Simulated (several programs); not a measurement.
**Many methods on one cell: Cd2SeS (ordering on zincblende)**

An ordered 4-atom cell of Cd2SeS on the zincblende lattice (P-4m2), relaxed with r2SCAN in the unnamed code, was computed with several methods. The symmetry is P-4m2 (No. 115, tetragonal); a = 4.248 Å, c = 6.001 Å in the conventional setting, 27.07 Å³ an atom. S is surrounded by 4 Cd at 2.56 Å; Cd is surrounded by 2 S at 2.56 Å and 2 Se at 2.64 Å; Se is surrounded by 4 Cd at 2.64 Å. Note: simulated data, non-magnetic, for a generated structure that need not be the stable one.

```yaml
crystal:
  lattice:
    - [4.24775, 0.00000, 0.00000]
    - [0.00000, 4.24775, 0.00000]
    - [0.00000, 0.00000, 6.00107]
  atoms:
    - { symbol: S, position: [0.00000, 0.00000, 0.00000] }
    - { symbol: Cd, position: [0.00000, 0.50000, 0.76197] }
    - { symbol: Se, position: [0.50000, 0.50000, 0.50000] }
    - { symbol: Cd, position: [0.50000, 0.00000, 0.23803] }
```

Gaps and times are for a single point on this cell; volume and bulk modulus come from each method's own relaxation or energy curve at fixed shape, which is too stiff where a cell has free coordinates or axes. Times are rough, from shared hosts (Arm Neoverse V1; Arm Neoverse V2). A dagger marks a closed or tiny gap in a crystal that DFT finds insulating: a failure of the method or a wrong SCF state. A double dagger marks a value from a curve with shape and coordinates held. A star marks a curve whose lowest point is an end point. PM6 (MOPAC), PM7 (MOPAC), GFN1-xTB (tblite), GFN2-xTB (tblite) treat a cluster of cells at its zone centre, which samples few k points: where these miss a band edge, the gap comes out too large for that reason alone. Gaps from k meshes are read at a limited set of points (mesh, symmetry points, PBE's band edges), so each method's own least gap may be somewhat smaller. Force fields have no electrons; where one was fitted to this phase, its volume and modulus reflect the fit. xTB and the PM methods were fitted mostly to molecules, and can miss a solid's gap by electronvolts. Minimal bases can be far off for gaps. Times of the plane-wave ladder aren't listed, since it ran on unlike processors and cards. GLLB-SC's gap includes the derivative discontinuity. G0W0 is at finite bands, cutoff and mesh. d marks a direct gap, i an indirect one (no mark: not told apart), a dash a value that wasn't computed or didn't pass its checks.

```tsv
method	kind	gap (eV)	own volume (Å³/atom)	bulk modulus (GPa)	atoms computed	processor time
CdTeZnSeHgS0.sw (LAMMPS)	force field	–	26.23	57‡	4	–
GFN1-xTB (tblite)	tight binding	0.00†	29.63*‡	37*‡	cluster	–
PM7 (MOPAC)	semi-empirical	5.43	28.80‡	106‡	cluster	–
light PBE (260 eV and a coarse mesh)	light plane-wave	0.71 d	–	–	4	1.6 s
GFN2-xTB (tblite)	tight binding	1.22	29.64*‡	23*‡	cluster	–
PBE/SZV (CP2K)	small basis	0.80 d	28.10‡	58‡	4	–
PM6 (MOPAC)	semi-empirical	2.93	–	–	cluster	–
PBE	semilocal	0.77 d	27.82	49‡	4	–
PBE/single zeta (GPAW)	small basis	0.80 d	–	–	4	–
PBE/DZVP (CP2K)	small basis	0.75 d	28.31‡	48‡	4	–
GLLB-SC (GPAW)	model potential	1.76	–	–	4	–
r2SCAN	semilocal	1.23 d	27.07	56‡	4	–
PBE+SOC	semilocal	0.69 d	–	–	4	–
HSE06	hybrid	1.73 d	–	–	4	–
PBE0	hybrid	2.37 d	–	–	4	–
G0W0@r2SCAN (140 eV screening cutoff)	many-body	1.69	–	–	4	–
G0W0@HSE06 (140 eV screening cutoff)	many-body	2.02	–	–	4	–
G0W0@PBE (210 eV screening cutoff)	many-body	1.36	–	–	4	–
```

Against HSE06 (1.73 eV) and with closed or daggered gaps left aside, the nearest gap at the points sampled is that of GLLB-SC (GPAW) (+0.03 eV) and the farthest that of PM7 (MOPAC) (+3.70 eV). HSE06 is only a yardstick of convenience, and nearness to it can be luck.

Volumes against r2SCAN's: CdTeZnSeHgS0.sw (LAMMPS) -3.1 %, PBE +2.8 %.

Only the rows marked +SOC include spin-orbit coupling.
